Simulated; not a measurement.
The system is PtRh.

```
Rh Pt
1.0
     0.00000    2.43486    2.43486
     2.43486    0.00000    2.43486
     2.43486    2.43486    0.00000
Rh Pt
1 1
Cartesian
  2.4349 2.4349 2.4349
  0.0000 0.0000 0.0000
```

The cell was built by a generator and needn't be a form met in nature.

| Property | Result |
| --- | --- |
| Program | unnamed code |
| Task | relaxation of cell and atoms |
| Functional | PBE |
| Potentials or basis | built-in PAW |
| Cutoff | 420 eV (not typed: the program's choice for these potentials) |
| k mesh | 9 × 9 × 9 |
| Occupations | fermi-dirac, width 0.05 eV |
| Spin | no spin polarisation |

At the start: volume 14.44 Å³/atom.

Question: Where does the relaxation end?

Answer: It ends after 8 steps and the volume is 17.26 Å³/atom (+19.5 %); space group Fm-3m (No. 225, to 0.05 Å).

Step by step:
```csv
step,energy change (eV),largest force (eV/Å),volume (Å³)
1,0.0000,0.0000,28.87
2,-0.7340,0.0000,33.30
3,-0.7572,0.0000,34.14
4,-0.7591,0.0000,34.47
5,-0.7591,0.0000,34.49
6,-0.7632,0.0000,34.49
7,-0.7632,0.0000,34.51
8,-0.7632,0.0000,34.51
```

Final structure:
```
CELL_PARAMETERS angstrom
0.00000 2.58417 2.58417
2.58417 0.00000 2.58417
2.58417 2.58417 0.00000
ATOMIC_POSITIONS crystal
Rh 0.50000 0.50000 0.50000
Pt 0.00000 0.00000 0.00000
```

Caveat: the volume moved by over 15 %; the plane-wave basis is chosen anew once the cell has moved, so the energies of steps on either side of that aren't comparable.

Timing: the PBE cell relaxation behind this (2 atoms in its input) took 6.5 s of wall time on 2 threads of Arm Neoverse V1, with a peak memory of 0.32 GiB. Launch command: `dft run input.yaml --threads 2 --pin off --max-ram 5632MiB --backend cpu --events-out ev --progress --plain --runs-dir out`. The host was shared, and the program was a development build.
